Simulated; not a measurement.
# Charge transition levels of O started on a Cl site in rocksalt KCl

Supercell of 64 atoms (a = 12.487 Å, b = 12.487 Å, c = 12.487 Å, α = 90.00°, β = 90.00°, γ = 90.00°), the single k point (¼, ¼, ¼) without its symmetry partners, the program with PAW and plane waves, without spin–orbit coupling. Each charge state was relaxed with PBEsol; where several starts ran, each row takes the lowest. The valence top and gap of the host come from its small cell on a dense mesh, with the band extrema sought between the mesh points, lined up by the mean potential. Energies hold the monopole and alignment terms (assumed dielectric constant 4.9) and put the Fermi level at the host's valence top.

HSE06 (atoms relaxed with HSE06) (host gap 6.59 eV):

```csv
charge,energy less that of q = 0 (eV),moment (μB),nearest atoms to the placed atom or the middle of the vacant sites (Å)
0,0.000,1.0,"K 2.95, K 2.97, K 2.98, K 2.98, K 2.98, K 2.98"
−1,3.950,0 (no spin),"K 2.66, K 2.66, K 2.66, K 2.66, K 2.66, K 2.66"
```

(1) Where do the HSE06 (atoms relaxed with HSE06) transition levels lie? A level (q/q′) is [E(q′) − E(q)]/(q − q′).

Semilocal functionals tend to spread a hole or an electron that a hybrid traps.

Each state relaxed from few starts and may have missed a lower structure; the structure can change with the charge, also beyond the atoms listed.

## Answers

(1) Among the charges computed, from the valence top: (0/−1) at 3.95 eV.

Substitutional oxygen acts as a deep acceptor in KCl. Its (0/−1) level at 3.95 eV lies in the middle part of the gap, so it would trap an electron rather than supply free holes. The neutral state, with a moment of 1.0 μB, is best read as O⁻ with a hole in the 2p shell, and the negative state as O²⁻. The second electron is unbound in a free oxide ion and is held here by the Madelung potential of the surrounding cations. That potential is weaker around a singly charged anion site than in a typical oxide, which helps explain the deep level. The shortening of the nearest K distances from 2.95–2.98 to 2.66 Å fits the stronger attraction of K⁺ to the doubly charged ion.

The host gap of 6.59 eV is well below the experimental one, probably because the hybrid's fixed share of exact exchange is too small for such a weakly screening crystal. The level's distance from the conduction band is therefore uncertain. Given the strong relaxation, it shouldn't be read as an optical transition energy.

Wall time of the runs: HSE06 single point (4 runs), 2.8 s to 1.8 min each on 7 to 8 threads, plus one NVIDIA GB300 GPU for 2 of the runs; HSE06 relaxation (4 runs, 64 atoms), 19 to 44 s each on one NVIDIA GB200 GPU, with 8 threads. They ran on 7 to 8 threads of Arm Neoverse V2 (where recorded), plus one NVIDIA GB200 or GB300 GPU for 6 of the runs. The times give a sense of scale, and aren't a controlled comparison. Some machines were shared with other jobs. The program was a development build.
